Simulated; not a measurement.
All numbers below come from DFT PBE, scalar-relativistic, plane waves, PAW. Settings: cutoff 420 eV, Γ-centred meshes spaced at most about 0.3 Å⁻¹, and about 0.25 Å⁻¹ or finer for metals (2π included), Gaussian smearing. No spin polarisation in the final relaxations.

All energies are static (0 K, no zero-point motion). All come from trial cells, and lower structures may exist.

Task: Order these relaxed structures of CdPtF3 by energy, lowest first, with the energy over the lowest of them.
1.

```
CELL_PARAMETERS angstrom
4.62683 0.00000 0.00000
0.00000 4.62683 0.00000
0.00000 0.00000 3.94745
ATOMIC_POSITIONS crystal
Cd 0.50000 0.50000 0.50000
Pt 0.00000 0.00000 0.00000
F 0.00000 0.50000 0.00000
F 0.50000 0.00000 0.00000
F 0.50000 0.50000 0.00000
```

2.

```
CELL_PARAMETERS angstrom
4.59208 0.00000 0.00000
0.00000 4.59208 0.00000
0.00000 0.00000 4.23938
ATOMIC_POSITIONS crystal
Cd 0.00000 0.00000 0.90407
Pt 0.50000 0.50000 0.77452
F 0.50000 0.00000 0.80810
F 0.00000 0.50000 0.80810
F 0.00000 0.00000 0.39521
```

3.

```
CELL_PARAMETERS angstrom
4.34025 0.00000 0.00000
0.00000 4.34025 0.00000
0.00000 0.00000 4.34025
ATOMIC_POSITIONS crystal
Cd 0.00000 0.00000 0.00000
Pt 0.50000 0.50000 0.50000
F 0.50000 0.50000 0.00000
F 0.00000 0.50000 0.50000
F 0.50000 0.00000 0.50000
```

4.

```
CELL_PARAMETERS angstrom
4.70862 0.00000 0.00000
0.00000 2.68119 3.27148
0.00000 -2.68119 3.27148
ATOMIC_POSITIONS crystal
Cd 0.00000 0.55851 0.55851
Pt 0.50000 0.77733 0.77733
F 0.50000 0.27231 0.76096
F 0.50000 0.76096 0.27231
F 0.00000 0.23788 0.23788
```

Result: 4 (0 meV/atom), 2 (62 meV/atom), 3 (260 meV/atom), 1 (422 meV/atom). Forms: 4 Amm2; 2 P4mm; 3 cubic perovskite type, Pm-3m; 1 P4/mmm. Counting F atoms around Cd and Pt (those within 1.25 times the shortest such distance or 1.15 times the sum of covalent radii; the shortest distance is added where it is long for a bond): cell 4 has Cd 1, Pt 4; cell 2 has Cd 6, Pt 4 from 2.3 Å; cell 3 has Cd 12 from 3.1 Å, Pt 6; cell 1 has Cd 2, Pt 4 from 2.3 Å.

No dispersion correction is applied, so the spacing and binding between layers, chains or molecules are poorly described (P4/mmm), and this can change margins and order among such cells. These runs have no spin–orbit coupling, which can matter for Pt. In Amm2, P4mm, Pm-3m, P4/mmm an odd number of electrons in the primitive cell allows no gap without spin; a larger cell or a magnetic state could open one. A magnetic state wasn't ruled out in cells without spin, among them Amm2, P4mm. Cells relaxed within their symmetry can be saddle points. Some structure types and database cells were kept out of the candidates from the start, so a known form may be missing.

Cost: 4 of the runs behind this (PBE cell relaxation; inputs of 5 atoms) needed 18 s to 5 min of wall time each, on one thread of Intel Xeon 6975P-C (Granite Rapids). Launch command: `dft run input.yaml --threads 1 --pin off --max-ram 2560MiB --backend cpu --events-out ev --progress --plain --runs-dir out`. The hosts were shared with other jobs. The program was a development build.
